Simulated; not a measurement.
# Run, CuPd2S4

The input, for the program (plane waves, PAW):

```yaml
crystal:
  lattice:
    - [0.0, 4.97401753, 4.97401753]
    - [4.97401753, 0.0, 4.97401753]
    - [4.97401753, 4.97401753, 0.0]
  atoms:
    - { symbol: Cu, position: [0.0, 0.0, 0.0], spin: 1.0 }
    - { symbol: Cu, position: [0.25, 0.25, 0.25], spin: 1.0 }
    - { symbol: Pd, position: [0.625, 0.625, 0.625], spin: 1.0 }
    - { symbol: Pd, position: [0.125, 0.625, 0.625], spin: 1.0 }
    - { symbol: Pd, position: [0.625, 0.625, 0.125], spin: 1.0 }
    - { symbol: Pd, position: [0.625, 0.125, 0.625], spin: 1.0 }
    - { symbol: S, position: [0.384, 0.384, 0.384] }
    - { symbol: S, position: [0.402, 0.866, 0.866] }
    - { symbol: S, position: [0.384, 0.384, 0.848] }
    - { symbol: S, position: [0.866, 0.402, 0.866] }
    - { symbol: S, position: [0.848, 0.384, 0.384] }
    - { symbol: S, position: [0.866, 0.866, 0.866] }
    - { symbol: S, position: [0.384, 0.848, 0.384] }
    - { symbol: S, position: [0.866, 0.866, 0.402] }
kpoints:
  mp_grid: { grid: [4, 4, 4], shift: [0, 0, 0] }
  band_path:
    path:
      - [0.0, 0.0, 0.0]
      - [0.5, 0.0, 0.5]
      - [0.625, 0.25, 0.625]
      - [0.375, 0.375, 0.75]
      - [0.0, 0.0, 0.0]
      - [0.5, 0.5, 0.5]
      - [0.5, 0.25, 0.75]
      - [0.5, 0.0, 0.5]
    npoints: 8
magnetization:
  spin_polarized: true
scf:
  occupations: { method: fermi_dirac }
  lower_state_search: "off"
  max_iter: 200
hamiltonian:
  pseudopotentials: { kind: paw }
  xc: pbesol
  hubbard:
    projectors: all-electron-ortho-atomic
    sites: [{ species: Cu, l: d, u_eff: 4.99 }]
basis:
  ecutwfc: 420
  fft_grid_basis: typed
output:
  forces: true
  stress: true
  eigenvalues: true
  bader: true
  populations: true
  elf: true
  write_potential: true
  volumetric_format: npy
  dos:
    e_range: [-12, 8]
    de: 0.05
    projected: { site_lists: { Cu: [Cu], Pd: [Pd], S: [S] } }
checkpoint:
  read: saved_state
```

The saved state is an earlier solution for the same cell, perhaps on another mesh. The state carries no moments; the state need not be the lowest.

Output (shortened):

```
Cu: projections on atomic orbitals take those of the free atom [Ne] 3s2 3p6 3d10 4s1, of charge +0.00 (hamiltonian.pseudopotentials.projection_atoms); the dataset's partial waves leave at most 2.0e-6 of an orbital's norm unspanned inside its sphere
Pd: projections on atomic orbitals take those of the free atom [Ar 3d10] 4s2 4p6 4d10, of charge +0.00 (hamiltonian.pseudopotentials.projection_atoms); the dataset's partial waves leave at most 1.0e-5 of an orbital's norm unspanned inside its sphere
S: projections on atomic orbitals take those of the free atom [Ne] 3s2 3p4, of charge +0.00 (hamiltonian.pseudopotentials.projection_atoms); the dataset's partial waves leave at most 1.6e-7 of an orbital's norm unspanned inside its sphere
Pseudopotentials: kind: paw
Pseudopotential: Cu, paw, valence charge 19, recommended cutoff 420 eV (normal), Cu.paw
Pseudopotential: Pd, paw, valence charge 18, recommended cutoff 420 eV (normal), Pd.paw
Pseudopotential: S, paw, valence charge 6, recommended cutoff 420 eV (normal), S.paw
Functional definition: PBEsol
  exchange = pbesol_x
  correlation = pbesol_c
Crystal: 14 atoms, lattice volume = 246.123 Å³
Basis set: ecut = 420 eV, 4909 PW (Γ), exchange–correlation on 96×96×96 points (8 copies of the dense FFT grid, shifted against one another)
Bands: 99, of which v1, the nominal top of the filled ones, is band 79 counted from 1 (78 counted from 0)
Symmetry: 48 space group operations
Space group: Fd-3m (ITA 227), of the structure as read, at distance tolerance 6.3e-5 Å
Magnetic group: BNS 227.128 (UNI 1630), of the structure as read, at distance tolerance 6.3e-5 Å
k-points: 8 of 64
Initial density: read from a saved state, or passed on in memory by an earlier SCF of this step, an earlier step, the calling program or the single point that the run made first
Starting moments: Σ|m| = 6 μB on 6 of 14 sites; this step starts from the density that it was given
Functional: x = pbesol(κ = 0.804, μ = 0.1235), c = pbesol(β = 0.046)
SCF iter   1: F=—  Δρ=8.39e-3  dr2=3.16e-2  dr2_m=2.52e-2  M=-0.002 μB ∫|m|=0.019 μB
SCF iter   2: F=—  Δρ=5.95e-3  dr2=1.58e-2  dr2_m=1.24e-2  M=-0.002 μB ∫|m|=0.014 μB
SCF iter   3: F=—  Δρ=1.77e-3  dr2=4.92e-4  dr2_m=6.09e-3  M=0.000 μB ∫|m|=0.010 μB
SCF iter   4: F=—  Δρ=1.18e-3  dr2=2.28e-4  dr2_m=3.00e-3  M=0.001 μB ∫|m|=0.007 μB
SCF iter   5: F=—  Δρ=8.14e-4  dr2=9.18e-5  dr2_m=1.48e-3  M=0.001 μB ∫|m|=0.005 μB
SCF iter   6: F=—  Δρ=5.73e-4  dr2=3.33e-5  dr2_m=7.29e-4  M=0.001 μB ∫|m|=0.004 μB
SCF iter   7: F=—  Δρ=4.01e-4  dr2=2.88e-6  dr2_m=3.59e-4  M=0.000 μB ∫|m|=0.003 μB
SCF iter   8: F=—  Δρ=2.81e-4  dr2=2.19e-6  dr2_m=1.77e-4  M=0.000 μB ∫|m|=0.002 μB
SCF iter   9: F=—  Δρ=1.52e-5  dr2=1.38e-6  dr2_m=2.20e-8  M=0.000 μB ∫|m|=0.000 μB
SCF iter  10: F=—  Δρ=1.16e-5  dr2=1.08e-6  dr2_m=9.78e-9  M=0.000 μB ∫|m|=0.000 μB
SCF iter  11: F=—  Δρ=3.21e-6  dr2=2.21e-7  dr2_m=3.84e-9  M=0.000 μB ∫|m|=0.000 μB
SCF iter  12: F=—  Δρ=2.54e-6  dr2=1.39e-7  dr2_m=8.81e-11  M=0.000 μB ∫|m|=0.000 μB
SCF iter  13: F=-47886.5376 eV  Δρ=1.06e-6  dr2=1.42e-8  dr2_m=1.74e-10  M=-0.000 μB ∫|m|=0.000 μB
SCF iter  14: F=-47886.5376 eV  Δρ=2.67e-7  dr2=2.18e-10  dr2_m=3.72e-11  M=-0.000 μB ∫|m|=0.000 μB
Magnetization:  0.0000 μB (79.0000 up, 79.0000 down)
Absolute magnetization: 0.0000 μB (∫|ρ↑−ρ↓|, with the PAW one-centre terms)
Spin contamination: 0.0000 ħ² per cell (⟨S²⟩ above its minimum at these occupations)
Per-site moments (μB) at R_I (Å): [(-4.137e-7, 0.9524), (-4.137e-7, 0.9524), (-6.570e-7, 0.9903), (-6.570e-7, 0.9903), (-6.570e-7, 0.9903), (-6.570e-7, 0.9903), (-3.327e-7, 0.9524), (-3.327e-7, 0.9524), (-3.327e-7, 0.9524), (-3.327e-7, 0.9524), (-3.327e-7, 0.9524), (-3.327e-7, 0.9524), (-3.327e-7, 0.9524), (-3.327e-7, 0.9524)]
Free energy (F): -47886.5376 eV
Harris-Foulkes:  -47886.5376 eV  (|F-HF|=0.00e0)
Internal energy: -47886.3187 eV  (E = F + TS)
E sigma→0 (E₀):  -47886.4282 eV
Entropy (-TS):   -0.2189 eV (-15.635 meV/atom)
Fermi energy:    10.5167 eV
--- Forces (eV/Å), atoms counted from 1 ---
  atom   1  Cu     0.0000     0.0000     0.0000
  atom   2  Cu     0.0000     0.0000     0.0000
  atom   3  Pd     0.0000     0.0000     0.0000
  atom   4  Pd     0.0000     0.0000     0.0000
  atom   5  Pd     0.0000     0.0000     0.0000
  atom   6  Pd     0.0000     0.0000     0.0000
  atom   7  S      0.0206     0.0206     0.0206
  atom   8  S     -0.0206     0.0206     0.0206
  atom   9  S     -0.0206    -0.0206     0.0206
  atom  10  S      0.0206    -0.0206     0.0206
  atom  11  S      0.0206    -0.0206    -0.0206
  atom  12  S     -0.0206    -0.0206    -0.0206
  atom  13  S     -0.0206     0.0206    -0.0206
  atom  14  S      0.0206     0.0206    -0.0206
--- Stress (GPa, compression-positive) ---
       -1.9610       0.0000       0.0000
        0.0000      -1.9610       0.0000
        0.0000       0.0000      -1.9610
  P = ⅓ Tr σ = -1.9610 GPa (-19.610 kbar)
--- Löwdin populations: 14 sites ---
  site symbol       q [e]    m [muB]
     0     Cu     18.4296     0.0000
     1     Cu     18.4296     0.0000
     2     Pd     16.8636     0.0000
     3     Pd     16.8636     0.0000
     4     Pd     16.8636     0.0000
     5     Pd     16.8636     0.0000
     6      S      6.5349     0.0000
     7      S      6.5349     0.0000
     8      S      6.5349     0.0000
     9      S      6.5349     0.0000
    10      S      6.5349     0.0000
    11      S      6.5349     0.0000
    12      S      6.5349     0.0000
    13      S      6.5349     0.0000
  spilling = 0.0089 (of n_electrons = 158.0000)
--- Bader charges: 14 sites ---
  site symbol  charge [e]  shift [e]    m [muB]
     0     Cu      0.4295     0.0004     0.0000
     1     Cu      0.4295     0.0004     0.0000
     2     Pd      0.4751     0.0145     0.0000
     3     Pd      0.4751     0.0145     0.0000
     4     Pd      0.4751     0.0145     0.0000
     5     Pd      0.4751     0.0145     0.0000
     6      S     -0.3449     0.0073     0.0000
     7      S     -0.3449     0.0073     0.0000
     8      S     -0.3449     0.0073     0.0000
     9      S     -0.3449     0.0073     0.0000
    10      S     -0.3449     0.0073     0.0000
    11      S     -0.3449     0.0073     0.0000
    12      S     -0.3449     0.0073     0.0000
    13      S     -0.3449     0.0073     0.0000
```

Absolute energies hang on the potentials; compare differences alone.

Origin: a known structure type with other elements, at an estimated volume, so it need not be a known compound.

Run time: the run behind this (14 atoms in its input) took 2 min (wall time) on 2 threads (processor not recorded). The program was a development build.
